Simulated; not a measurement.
An input:

```yaml
crystal:
  lattice:
    - [-1.6623080687, 1.6621695897, 1.2534320381]
    - [1.6621695897, -1.6623080687, 1.2534320381]
    - [2.8191483101, 2.8191483101, -1.2536856626]
  atoms:
    - { symbol: Mn, position: [4.93719e-05, 0.9999506281, 0.0], spin: 0.722 }
    - { symbol: Mn, position: [0.7499506281, 0.2500493719, 0.5], spin: -0.722 }
hamiltonian:
  xc: pbe
  pseudopotentials:
    kind: paw
    paw:
      Mn: "pseudopotentials/Mn.paw"
basis:
  ecutwfc: 420
  fft_grid_basis: typed
kpoints:
  mp_grid: { grid: [17, 17, 9], shift: [0, 0, 0] }
magnetization:
  spin_polarized: true
scf:
  occupations: { method: fermi_dirac, width: 0.05 }
  lower_state_search: "off"
output:
  stress: true
  write_density: true
  write_potential: true
  elf: true
  volumetric_format: npy
```

Terminal output

```
Engine: dft, x86_64-unknown-linux-gnu
Pseudopotentials: kind: paw
Pseudopotential: Mn, paw, valence charge 15, recommended cutoff 420 eV (normal) 
Functional definition: PBE
  parameter kappa = 0.804
  parameter beta = 0.06672455060314922
  exchange = pbe_x(kappa = kappa, mu = beta*pi^2/3)
  correlation = pbe_c(beta = beta)
Crystal: 2 atoms, lattice volume = 23.494 Å³
Basis set: ecut = 420 eV, 467 PW (Γ)
Bands: 20, of which v1, the nominal top of the filled ones, is band 15 counted from 1 (14 counted from 0)
Symmetry: 2 space group operations
Space group: C2 (ITA 5), of the structure as read, at distance tolerance 2.9e-5 Å
Magnetic group: BNS 15.88 (UNI 95), of the structure as read, at distance tolerance 2.9e-5 Å
k-points: 693 of 2601 (time reversal used)
Non-local potential: Mn, projectors of the file, l = 0: 3, l = 1: 2, l = 2: 3, l = 3: 1
PAW form: soft (Blöchl's): semilocal exchange-correlation on the pseudo side does not see the compensation charge
PAW one-centre angular grid: Mn, 590 points (default); XC on 64 Gauss nodes
Initial density: superposition of atomic densities (chi_scale 0.1, normalization cell)
Starting moments: Σ|m| = 1.444 μB on 2 of 2 sites
Starting magnetic order: antiferromagnet; an inversion exchanges its spin sublattices: spin-degenerate at every k-point
Initial wavefunctions: pseudopotential atomic-orbital guess
Functional: x = pbe(κ = 0.804, μ = 0.2195149727645171), c = pbe(β = 0.06672455060314922)
SCF iter   1: F=—  HF=-7797.764200 eV  |F-HF|=—  |Δ(HF+E_count)|=         —  Δρ=5.71e-2 (↑5.71e-2 ↓5.71e-2)  dr2=2.04e0  dr2_m=2.72e-2  M=0.000 μB ∫|m|=1.209 μB  β_m=0.30  ethr=3.10e-3  ⟨swp⟩=3.3  Hψ=100480  notcnv=0
SCF iter   2: F=—  HF=-7797.332601 eV  |F-HF|=—  |Δ(HF+E_count)|=   4.32e-1  Δρ=2.32e-2 (↑2.32e-2 ↓2.32e-2)  dr2=3.44e-1  dr2_m=5.63e-3  M=-0.000 μB ∫|m|=1.290 μB  β_m=1.00  ethr=3.10e-3  ⟨swp⟩=3.6  Hψ=58261  notcnv=0
SCF iter   3: F=—  HF=-7797.254523 eV  |F-HF|=—  |Δ(HF+E_count)|=   7.81e-2  Δρ=1.01e-2 (↑1.01e-2 ↓1.01e-2)  dr2=1.82e-2  dr2_m=9.72e-3  M=-0.000 μB ∫|m|=1.407 μB  β_m=1.00  ethr=1.15e-3  ⟨swp⟩=2.0  Hψ=43317  notcnv=0
SCF iter   4: F=—  HF=-7797.253093 eV  |F-HF|=—  |Δ(HF+E_count)|=   1.43e-3  Δρ=4.49e-3 (↑4.41e-3 ↓4.49e-3)  dr2=4.88e-4  dr2_m=3.91e-3  M=-0.000 μB ∫|m|=1.487 μB  β_m=1.00  ethr=6.07e-5  ⟨swp⟩=3.1  Hψ=63369  notcnv=0
SCF iter   5: F=—  HF=-7797.257721 eV  |F-HF|=—  |Δ(HF+E_count)|=   4.63e-3  Δρ=4.29e-3 (↑4.29e-3 ↓3.49e-3)  dr2=9.84e-4  dr2_m=2.95e-3  M=0.000 μB ∫|m|=1.554 μB  β_m=1.00  ethr=1.63e-6  ⟨swp⟩=2.0  Hψ=54107  notcnv=0
SCF iter   6: F=—  HF=-7797.261741 eV  |F-HF|=—  |Δ(HF+E_count)|=   4.02e-3  Δρ=5.98e-3 (↑1.36e-3 ↓5.98e-3)  dr2=7.91e-3  dr2_m=2.53e-3  M=-0.001 μB ∫|m|=1.615 μB  β_m=1.00  ethr=1.63e-6  ⟨swp⟩=2.4  Hψ=44642  notcnv=0
SCF iter   7: F=—  HF=-7797.265259 eV  |F-HF|=—  |Δ(HF+E_count)|=   3.52e-3  Δρ=3.39e-3 (↑3.39e-3 ↓3.37e-3)  dr2=1.95e-4  dr2_m=2.37e-3  M=-0.000 μB ∫|m|=1.673 μB  β_m=1.00  ethr=1.63e-6  ⟨swp⟩=2.3  Hψ=43834  notcnv=0
SCF iter   8: F=—  HF=-7797.268318 eV  |F-HF|=—  |Δ(HF+E_count)|=   3.06e-3  Δρ=3.20e-3 (↑3.20e-3 ↓3.09e-3)  dr2=2.64e-5  dr2_m=2.11e-3  M=-0.001 μB ∫|m|=1.729 μB  β_m=0.30  ethr=6.51e-7  ⟨swp⟩=2.5  Hψ=46306  notcnv=0
Mixer restart at iter 8: flushing history
spin-set hold released at iteration 8 (site moments contracting): the magnetisation degrees of freedom join the quasi-Newton model from the next iteration; the mixer history was flushed
SCF iter   9: F=—  HF=-7797.273061 eV  |F-HF|=—  |Δ(HF+E_count)|=   4.74e-3  Δρ=5.19e-3 (↑4.32e-3 ↓5.19e-3)  dr2=2.47e-4  dr2_m=4.85e-3  M=-0.001 μB ∫|m|=1.773 μB  β_m=0.65  ethr=8.82e-8  ⟨swp⟩=2.1  Hψ=50483  notcnv=0
SCF iter  10: F=—  HF=-7797.281079 eV  |F-HF|=—  |Δ(HF+E_count)|=   8.02e-3  Δρ=1.38e-2 (↑1.38e-2 ↓8.36e-4)  dr2=5.75e-2  dr2_m=1.04e-2  M=0.002 μB ∫|m|=1.860 μB  β_m=0.82  ethr=8.82e-8  ⟨swp⟩=2.6  Hψ=58031  notcnv=0  recentre
SCF iter  11: F=—  HF=-7797.281205 eV  |F-HF|=—  |Δ(HF+E_count)|=   1.26e-4  Δρ=9.94e-3 (↑5.29e-3 ↓9.94e-3)  dr2=6.73e-3  dr2_m=1.24e-2  M=-0.002 μB ∫|m|=1.895 μB  β_m=0.25  ethr=8.82e-8  ⟨swp⟩=2.9  Hψ=63193  notcnv=0
SCF iter  12: F=—  HF=-7797.283314 eV  |F-HF|=—  |Δ(HF+E_count)|=   2.11e-3  Δρ=5.94e-3 (↑5.77e-3 ↓5.94e-3)  dr2=1.48e-3  dr2_m=6.88e-3  M=-0.001 μB ∫|m|=1.986 μB  β_m=0.03  ethr=8.82e-8  ⟨swp⟩=2.9  Hψ=62487  notcnv=0
SCF iter  13: F=—  HF=-7797.283532 eV  |F-HF|=—  |Δ(HF+E_count)|=   2.18e-4  Δρ=3.07e-3 (↑2.88e-3 ↓3.07e-3)  dr2=3.31e-4  dr2_m=1.75e-3  M=-0.001 μB ∫|m|=2.064 μB  β_m=0.03  ethr=8.82e-8  ⟨swp⟩=3.0  Hψ=66491  notcnv=0
SCF iter  14: F=—  HF=-7797.298225 eV  |F-HF|=—  |Δ(HF+E_count)|=   1.47e-2  Δρ=7.03e-3 (↑6.14e-3 ↓7.03e-3)  dr2=1.08e-2  dr2_m=2.04e-3  M=-0.000 μB ∫|m|=2.250 μB  β_m=0.08  ethr=8.82e-8  ⟨swp⟩=3.0  Hψ=78061  notcnv=0
SCF iter  15: F=—  HF=-7797.301730 eV  |F-HF|=—  |Δ(HF+E_count)|=   3.50e-3  Δρ=3.04e-3 (↑2.87e-3 ↓3.04e-3)  dr2=2.44e-3  dr2_m=2.79e-4  M=-0.001 μB ∫|m|=2.515 μB  β_m=0.47  ethr=8.82e-8  ⟨swp⟩=3.1  Hψ=71639  notcnv=0
SCF iter  16: F=—  HF=-7797.306123 eV  |F-HF|=—  |Δ(HF+E_count)|=   4.39e-3  Δρ=3.74e-3 (↑3.74e-3 ↓3.42e-3)  dr2=3.36e-4  dr2_m=2.51e-3  M=-0.002 μB ∫|m|=3.017 μB  β_m=0.74  ethr=8.82e-8  ⟨swp⟩=4.3  Hψ=79873  notcnv=0
Error: SIGTERM received: cancelled by the caller after 16 completed SCF iterations
```

The calculation hadn't finished when its time ran out.

Time and hardware: the PBE equation of state behind this (2 atoms in its input) was stopped at its time limit after 2.3 min of wall time on one thread of Intel Xeon Platinum 8259CL (Skylake/Cascade Lake). Command: `dft run input.yaml --threads 1 --pin off --max-ram 3584MiB --backend cpu --events-out ev --progress --plain --runs-dir out`. The host was shared with other jobs. The program was a development build.
